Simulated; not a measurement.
Computed with DFT PBE, scalar-relativistic, plane waves, PAW. Settings: cutoff 420 eV, Γ-centred meshes spaced at most about 0.3 Å⁻¹ (2π included), Gaussian smearing. No spin polarisation.

Temperature and zero-point effects are left out.

Two relaxed structures of Zn3CdSe4:

A.

```xyz
8
Lattice="2.0636 1.1914 13.5707 -2.0636 1.1914 13.5707 0.0000 -2.3829 13.5707" Properties=species:S:1:pos:R:3 pbc="T T T"
Zn    0.0000    0.0000   30.6488
Zn    0.0000    0.0000   20.3467
Zn    0.0000    0.0000   10.0507
Cd    0.0000    0.0000   40.6543
Se    0.0000    0.0000   28.1762
Se    0.0000    0.0000   17.8658
Se    0.0000    0.0000   37.9884
Se    0.0000    0.0000    7.5698
```

B.

```xyz
16
Lattice="8.2584 0.0000 0.0000 0.0000 7.1470 0.0000 0.0000 0.0000 6.7732" Properties=species:S:1:pos:R:3 pbc="T T T"
Zn    6.2021    4.7479    3.3919
Zn    2.0563    4.7479    3.3919
Zn    0.0000    1.2340    3.4000
Zn    2.0729    2.3991    0.0053
Zn    6.1855    2.3991    0.0053
Zn    4.1292    5.9130    0.0134
Cd    4.1292    1.1755    3.4049
Cd    0.0000    5.9715    0.0183
Se    1.9660    2.4358    2.4941
Se    0.0000    5.9904    2.6956
Se    4.1292    5.8104    2.5014
Se    6.2924    2.4358    2.4941
Se    4.1292    1.1566    6.0822
Se    0.0000    1.3366    5.8880
Se    6.0953    4.7112    5.8807
Se    2.1632    4.7112    5.8807
```

Question: Which is lower in energy, and by how much?

Answer: B is lower, by 9 meV/atom. A has Zn and Cd ordered on zinc blende sites, space group R3m (No. 160), 25.0 Å³/atom and a gap of 0.75 eV on its mesh; B has Zn and Cd ordered on wurtzite sites, space group Pmn2_1 (No. 31), 25.0 Å³/atom and a gap of 0.96 eV. Counting Se atoms around Cd and Zn (those within 1.25 times the shortest such distance or 1.15 times the sum of covalent radii), A and B both have Zn 4, Cd 4. Both come from invented guesses.

Kohn–Sham gaps at this level usually fall short of measured ones. Cells relaxed within their symmetry can be saddle points.
